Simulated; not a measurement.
Method: DFT PBE, scalar-relativistic, plane waves, PAW. Several structures of NbInSe4 were relaxed, and the powder pattern of one of them was computed from 10° to 70° in 2θ (λ = 1.5406 Å; lines under 1 % are left out).

Cu Kα1 powder pattern (kinematic, no thermal factors).
```
2θ (°)  relative intensity
 30.98                  37
 36.50                 100
 38.19                  31
 44.38                   2
 55.11                  14
 58.77                  32
 64.57                  27
```

Question: Which structure gives it?
A.

```cif
data_structure
_symmetry_space_group_name_H-M 'P4/mmm'
_symmetry_Int_Tables_number 123
_cell_length_a 6.5299
_cell_length_b 6.5299
_cell_length_c 5.4868
_cell_angle_alpha 90.000
_cell_angle_beta 90.000
_cell_angle_gamma 90.000
_cell_volume 233.95
loop_
_atom_site_label
_atom_site_type_symbol
_atom_site_symmetry_multiplicity
_atom_site_Wyckoff_symbol
_atom_site_fract_x
_atom_site_fract_y
_atom_site_fract_z
_atom_site_occupancy
In1 In 1 b 0.00000 0.00000 0.50000 1
Nb1 Nb 1 a 0.00000 0.00000 0.00000 1
Se1 Se 4 k 0.29912 0.29912 0.50000 1
```

B.

```cif
data_structure
_symmetry_space_group_name_H-M 'P6/mmm'
_symmetry_Int_Tables_number 191
_cell_length_a 4.8150
_cell_length_b 4.8150
_cell_length_c 6.3469
_cell_angle_alpha 90.000
_cell_angle_beta 90.000
_cell_angle_gamma 120.000
_cell_volume 127.43
loop_
_atom_site_label
_atom_site_type_symbol
_atom_site_symmetry_multiplicity
_atom_site_Wyckoff_symbol
_atom_site_fract_x
_atom_site_fract_y
_atom_site_fract_z
_atom_site_occupancy
Nb1 Nb 1 b 0.00000 0.00000 0.50000 1
In1 In 1 a 0.00000 0.00000 0.00000 1
Se1 Se 4 h 0.33333 0.66667 0.71213 1
```

C.

```cif
data_structure
_symmetry_space_group_name_H-M 'F-43m'
_symmetry_Int_Tables_number 216
_cell_length_a 8.1576
_cell_length_b 8.1576
_cell_length_c 8.1576
_cell_angle_alpha 90.000
_cell_angle_beta 90.000
_cell_angle_gamma 90.000
_cell_volume 542.86
loop_
_atom_site_label
_atom_site_type_symbol
_atom_site_symmetry_multiplicity
_atom_site_Wyckoff_symbol
_atom_site_fract_x
_atom_site_fract_y
_atom_site_fract_z
_atom_site_occupancy
In1 In 4 c 0.25000 0.25000 0.25000 1
Nb1 Nb 4 b 0.50000 0.00000 0.00000 1
Se1 Se 16 e 0.12549 0.12549 0.87451 1
```

Answer: C. Its strongest line, at 2θ = 36.50°, has d = λ/(2 sin θ) = 2.460 Å and is the (3 1 1) reflection of the conventional F-43m cell with a = 8.158 Å. The others have their strongest lines at 16.1° (A); 35.5° (B).

The cells needn't be stable.
